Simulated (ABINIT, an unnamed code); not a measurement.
**One calculation of PtS, 3 ways**

```
Pt S
1.0
     3.52876    0.00000    0.00000
    -1.76438    3.05600    0.00000
     0.00000    0.00000    3.44390
Pt S
1 1
Direct
  0.00954 0.00370 0.98464
  0.64947 0.32891 0.50612
```

The cell comes from a database or a generator and needn't be the stable form of this composition.

Atoms were shifted at random by some hundredths of an Å from the given cell, which wasn't relaxed again for these runs.

Alike in all runs: task single point; functional PBE; k mesh 9 × 9 × 8; occupations fermi-dirac, width 0.05 eV; no spin polarisation; no spin-orbit coupling. Pressure is positive in compression and, in plane waves, holds the error of the finite cutoff, which the unnamed code's Pulay term estimates and takes out.

```tsv
program and potentials	plane-wave cutoff (eV)	notes	pressure (GPa)	largest force (eV/Å)	energy over the undisturbed cell (meV/atom)
ABINIT, JTH PAW PBE v2.0	544	8 valence electrons an atom on average	-11.53	0.397	-12.38
unnamed code, unnamed-code PAW (earlier soft set)	420	12 valence electrons an atom on average	?	?	?
unnamed code, all-electron LAPW, scalar-relativistic	-	-	-11.41	0.419	-
```

Q: Estimate from the other rows what the run with the unnamed code, unnamed-code PAW (earlier soft set) gave.

A: Pressure -11.43 GPa; largest force 0.418 eV/Å; energy over the undisturbed cell -12.89 meV/atom. Its pressure holds a Pulay term of +0.04 GPa. The other rows, which needn't bracket it: pressure -11.53 to -11.41; largest force 0.397 to 0.419; energy over the undisturbed cell -12.38.

Wall time of the runs with 2 atoms in the input: PBE single point in the unnamed code (2 runs), 13 s to 2.6 min each. They ran on one thread of various Arm Neoverse and Intel Xeon processors. The times give a sense of scale. The hosts were shared, and the unnamed code was a development build.
